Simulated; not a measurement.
Method: DFT PBE, scalar-relativistic, plane waves, PAW. Settings: cutoff 420 eV, Γ-centred meshes spaced at most about 0.3 Å⁻¹, and about 0.25 Å⁻¹ or finer for metals (2π included), Gaussian smearing. No spin polarisation.

Temperature and zero-point effects are left out.

Two forms of SrAl2O2 were relaxed alike.

A.

```cif
data_structure
_symmetry_space_group_name_H-M 'P-3m1'
_symmetry_Int_Tables_number 164
_cell_length_a 3.4885
_cell_length_b 3.4885
_cell_length_c 8.0277
_cell_angle_alpha 90.000
_cell_angle_beta 90.000
_cell_angle_gamma 120.000
_cell_volume 84.60
loop_
_atom_site_label
_atom_site_type_symbol
_atom_site_symmetry_multiplicity
_atom_site_Wyckoff_symbol
_atom_site_fract_x
_atom_site_fract_y
_atom_site_fract_z
_atom_site_occupancy
Sr1 Sr 1 b 0.00000 0.00000 0.50000 1
Al1 Al 2 d 0.33333 0.66667 0.85451 1
O1 O 2 d 0.33333 0.66667 0.09651 1
```

B.

```cif
data_structure
_symmetry_space_group_name_H-M 'P6/mmm'
_symmetry_Int_Tables_number 191
_cell_length_a 5.0483
_cell_length_b 5.0483
_cell_length_c 3.6327
_cell_angle_alpha 90.000
_cell_angle_beta 90.000
_cell_angle_gamma 120.000
_cell_volume 80.18
loop_
_atom_site_label
_atom_site_type_symbol
_atom_site_symmetry_multiplicity
_atom_site_Wyckoff_symbol
_atom_site_fract_x
_atom_site_fract_y
_atom_site_fract_z
_atom_site_occupancy
Sr1 Sr 1 b 0.00000 0.00000 0.50000 1
Al1 Al 2 c 0.33333 0.66667 0.00000 1
O1 O 2 d 0.33333 0.66667 0.50000 1
```

Question: Which is lower in energy, and by how much?

Answer: B is lower, by 70 meV/atom. A has space group P-3m1 (No. 164), 16.9 Å³/atom and no gap on its mesh; B has space group P6/mmm (No. 191), 16.0 Å³/atom and no gap. Counting O atoms around Al and Sr (those within 1.25 times the shortest such distance or 1.15 times the sum of covalent radii; the shortest distance is added where it is long for a bond), A has Sr 6 from 3.8 Å, Al 4 and B has Sr 6, Al 2. The denser one is the lower, and pressure would at first widen the difference. Both come from invented guesses. Shaken at random and relaxed again, B falls into a cell with space group Cmmm (No. 65), 230 meV/atom lower and the lowest form computed, so it is a saddle point or a shallow minimum.

A magnetic state wasn't ruled out in cells without spin, among them P-3m1, P6/mmm. Cells without such a test can be saddle points. Some candidate types were left out of the draw beforehand, so a known form may be missing.
